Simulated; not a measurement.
An input:

```yaml
crystal:
  lattice:
    - [3.7028833429, 0.0, 0.0]
    - [-1.8514416715, 3.2067910422, 0.0]
    - [0.0, 0.0, 11.9561194579]
  atoms:
    - { symbol: Pb, position: [0.0, 0.0, 0.0] }
    - { symbol: Pb, position: [0.0, 0.0, 0.5] }
    - { symbol: Pb, position: [0.3333333333, 0.6666666667, 0.25] }
    - { symbol: Pb, position: [0.6666666667, 0.3333333333, 0.75] }
hamiltonian:
  xc: revpbe
  pseudopotentials:
    kind: paw
    paw:
      Pb: "pseudopotentials/Pb.paw"
basis:
  ecutwfc: 420
  fft_grid_basis: typed
kpoints:
  mp_grid: { grid: [11, 11, 3], shift: [0, 0, 0] }
magnetization:
  spin_polarized: false
scf:
  occupations: { method: fermi_dirac, width: 0.1 }
  lower_state_search: "off"
output:
  stress: true
```

Output

```
Engine: dft, aarch64-unknown-linux-gnu
Pseudopotentials: kind: paw
Pseudopotential: Pb, paw, valence charge 14, recommended cutoff 420 eV (normal) 
Functional definition: revPBE
  parameter kappa = 1.245
  parameter beta = 0.06672455060314922
  exchange = pbe_x(kappa = kappa, mu = beta*pi^2/3)
  correlation = pbe_c(beta = beta)
Crystal: 4 atoms, lattice volume = 141.971 Å³
Basis set: ecut = 420 eV, 2787 PW (Γ)
Bands: 32, of which v1, the nominal top of the filled ones, is band 28 counted from 1 (27 counted from 0)
Symmetry: 24 space group operations
Space group: P63/mmc (ITA 194), of the structure as read, at distance tolerance 5.2e-5 Å
k-points: 32 of 363
Non-local potential: Pb, projectors of the file, l = 0: 2, l = 1: 2, l = 2: 2, l = 3: 2
PAW form: soft (Blöchl's): semilocal exchange-correlation on the pseudo side does not see the compensation charge
PAW frozen core: Pb, regenerated for the run's functional, and the local potential with it (the file was generated under x = pbe(κ = 0.804, μ = 0.2195149727645171), c = pbe(β = 0.06672455060314922))
PAW one-centre angular grid: Pb, 590 points (default); XC on 64 Gauss nodes
Initial density: superposition of atomic densities (neutral atoms: chi_scale 0, normalization atom), corrected by the library's trained network
Initial wavefunctions: pseudopotential atomic-orbital guess
Functional: x = revpbe(κ = 1.245, μ = 0.2195149727645171), c = pbe(β = 0.06672455060314922)
SCF iter   1: F=—  HF=-47669.027579 eV  |F-HF|=—  |Δ(HF+E_count)|=         —  Δρ=1.62e-3  dr2=4.13e-3  ethr=1.77e-3  ⟨swp⟩=8.8  Hψ=10413  notcnv=0
automatic band count: the SCF goes on with 36 bands, as 32 were too few: the levels above may hold too much charge
SCF iter   2: F=—  HF=-47669.025373 eV  |F-HF|=—  |Δ(HF+E_count)|=   2.21e-3  Δρ=6.33e-4  dr2=9.20e-4  ethr=7.37e-6  ⟨swp⟩=2.2  Hψ=2229  notcnv=0
SCF iter   3: F=—  HF=-47669.025406 eV  |F-HF|=—  |Δ(HF+E_count)|=   3.27e-5  Δρ=2.29e-4  dr2=1.59e-4  ethr=1.64e-6  ⟨swp⟩=2.8  Hψ=2055  notcnv=0
SCF iter   4: F=—  HF=-47669.025444 eV  |F-HF|=—  |Δ(HF+E_count)|=   3.81e-5  Δρ=8.19e-5  dr2=8.72e-6  ethr=2.84e-7  ⟨swp⟩=2.4  Hψ=2069  notcnv=0
SCF iter   5: F=—  HF=-47669.025443 eV  |F-HF|=—  |Δ(HF+E_count)|=   7.28e-7  Δρ=3.69e-5  dr2=1.23e-6  ethr=1.56e-8  ⟨swp⟩=2.0  Hψ=2018  notcnv=0
SCF iter   6: F=-47669.025443 eV  HF=-47669.025443 eV  |F-HF|=1.88e-8  |Δ(HF+E_count)|=   3.43e-7  Δρ=5.92e-6  dr2=5.59e-8  ethr=1.79e-10  ⟨swp⟩=3.5  Hψ=4409  notcnv=0
SCF 1 converged in 6 iterations: F = -47669.025443 eV  dr2 = 5.59e-8
SCF converged after 6 iterations
Free energy (F): -47669.025443 eV
Harris-Foulkes:  -47669.025443 eV  (|F-HF|=1.88e-8)
Internal energy: -47668.934537 eV  (E = F + TS)
E sigma→0 (E₀):  -47668.979990 eV
Entropy (-TS):   -0.090906 eV (-22.726 meV/atom)
Fermi energy:    8.919585 eV
--- Per-component energies (eV) ---
  E_band       = -259.338903
  E_kinetic    = 1147.827148
  E_local      = -4473.545753  (includes V_loc(G=0)·N_el)
  E_nonlocal   = 1397.411127
  E_hartree    = 1765.043471
  E_xc         = -880.742939
  E_vxc        = -524.377254  (∫ρ·V_xc dr)
  E_paw        = -41664.410535  (= ΣΔE_a)
  E_vpaw       = -1336.734946  (= ΣTr[D̂ρ^β])
  E_aug_tail   = 0.000180  (compensation charges beyond the density's cutoff)
  E_ewald      = -4960.738588
  E_core_change = 0.221351  (= ΣΔE_core)
  E_smearing   = -0.090906  (= −TS)
  E_closure    = 0.000000  (closes the sum)
  Σ components = -47669.025443   (vs F -47669.025443, Δ=0.00e0)
--- Stress (GPa, compression-positive) ---
       -2.319484       0.000000      -0.000000
        0.000000      -2.319484       0.000000
       -0.000000       0.000000      -2.244003
  P = ⅓ Tr σ = -2.2943 GPa (-22.943 kbar)
```

Run time: the revPBE equation of state behind this (4 atoms in its input) took 4.8 s on 2 threads of Arm Neoverse V1. The host was shared, so the time is rough. The program was a development build.
